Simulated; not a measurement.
Computed with an electronic-structure code, DFT PBE, scalar-relativistic, plane waves, PAW. Each cell gets a short relaxation within its symmetry: 420 eV, a coarse mesh through Γ, smearing of 0.15 eV, at most 16 steps to 0.08 eV/Å and 0.8 GPa. No spin polarisation. Energies are free energies per atom, good to about 0.1 eV/atom between metallic cells, end volumes are rough, and groups of ends are read at 0.1 Å.

Two unrelaxed guesses for SnSe2:

A.

```yaml
crystal:
  lattice:
    - [3.64522, 0.00000, 0.00000]
    - [0.00000, 3.64522, 0.00000]
    - [0.00000, 0.00000, 6.17909]
  atoms:
    - { symbol: Sn, position: [0.00000, 0.00000, 0.55756] }
    - { symbol: Se, position: [0.50000, 0.50000, 0.57068] }
    - { symbol: Se, position: [0.50000, 0.50000, 0.98495] }
```

B.

```yaml
crystal:
  lattice:
    - [0.00000, 4.44119, 4.44119]
    - [4.44119, 0.00000, 4.44119]
    - [4.44119, 4.44119, 0.00000]
  atoms:
    - { symbol: Sn, position: [0.00000, 0.00000, 0.00000] }
    - { symbol: Sn, position: [0.25000, 0.25000, 0.25000] }
    - { symbol: Se, position: [0.62500, 0.62500, 0.62500] }
    - { symbol: Se, position: [0.12500, 0.62500, 0.62500] }
    - { symbol: Se, position: [0.62500, 0.62500, 0.12500] }
    - { symbol: Se, position: [0.62500, 0.12500, 0.62500] }
```

Question: Compare their energies before and after the relaxation.

Answer: As given, B is lower by 0.24 eV/atom. Relaxed, A is lower by 0.45 eV/atom, so the order turns round. A goes from P4mm at 27.4 Å³/atom to P4/mmm at 28.6 Å³/atom and gains 0.81 eV/atom. B goes from Fd-3m at 29.2 Å³/atom to Fd-3m at 24.2 Å³/atom and gains 0.13 eV/atom. The closest pair in A goes from Se–Se at 2.56 Å to Se–Se at 2.52 Å. The closest pair in B goes from Se–Se at 3.14 Å to Se–Se at 2.95 Å. At the end: counting Se atoms around Sn (those within 1.25 times the shortest such distance or 1.15 times the sum of covalent radii, 1.27 where that leaves under three; the shortest distance is added where it exceeds 1.18 times the sum of covalent radii), A has Sn 8 from 3.2 Å and B has Sn 12 from 3.5 Å. A holds Se–Se pairs (shortest 2.51 Å); in B the shortest Se–Se distance is 2.95 Å, near bonding range too. The lowest end among all the guesses of this search lies 0.22 eV/atom under the better of the two.

Time and hardware: of two of the runs behind this (PBE cell relaxation; inputs of 3 to 6 atoms), the shorter needed 5.6 s of wall time and the longer 14 s, on one thread of AMD EPYC 9R45 (Zen 5). Launch command: `dft run input.yaml --threads 1 --pin off --max-ram 2560MiB --backend cpu --events-out ev --progress --plain --runs-dir out`. The hosts were shared, so the times are rough. The program was a development build.
